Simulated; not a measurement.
Computed with DFT PBE, scalar-relativistic, plane waves, PAW. All cells share a 420 eV cutoff and Γ-centred k meshes spaced at most about 0.3 Å⁻¹ (about 0.25 or finer for metals, 2π included). No spin polarisation.

Temperature and zero-point effects are left out.

Two relaxed structures of ScF:

1.

Space group P4/nmm:1 (No. 129). a = 3.171 Å, b = 3.171 Å, c = 5.589 Å, α = 90.00°, β = 90.00°, γ = 90.00°
| atom | site | symmetry | x | y | z |
| --- | --- | --- | --- | --- | --- |
| Sc | 2c | 4mm | 0.0000 | 0.5000 | 0.2088 |
| F | 2c | 4mm | 0.0000 | 0.5000 | 0.6277 |

2.

Space group P4/nmm:1 (No. 129). a = 3.495 Å, b = 3.495 Å, c = 5.196 Å, α = 90.00°, β = 90.00°, γ = 90.00°
| atom | site | symmetry | x | y | z |
| --- | --- | --- | --- | --- | --- |
| Sc | 2c | 4mm | 0.5000 | 0.0000 | 0.7295 |
| F | 2a | -4m2 | 0.5000 | 0.5000 | 0.0000 |

**Question.** Which is lower in energy, and by how much?

**Answer.** Cell 2 is lower, by 99 meV/atom. Cell 1 has space group P4/nmm (No. 129), 14.0 Å³/atom and no gap on its mesh; cell 2 has the litharge type, space group P4/nmm (No. 129), 15.9 Å³/atom and no gap. Counting F atoms around Sc (those within 1.25 times the shortest such distance or 1.15 times the sum of covalent radii, 1.27 where that leaves under three), cell 1 has Sc 5 and cell 2 has Sc 4. The lower one is the more open, so pressure narrows the difference. Both come from invented guesses. The lowest form computed isn't among them: it has space group R-3m (No. 166), 17.3 Å³/atom and lies 28 meV/atom below the best shown.

Cells relaxed within their symmetry can be saddle points. Some structure types and database cells were kept out of the candidates from the start, so a known form may be missing.
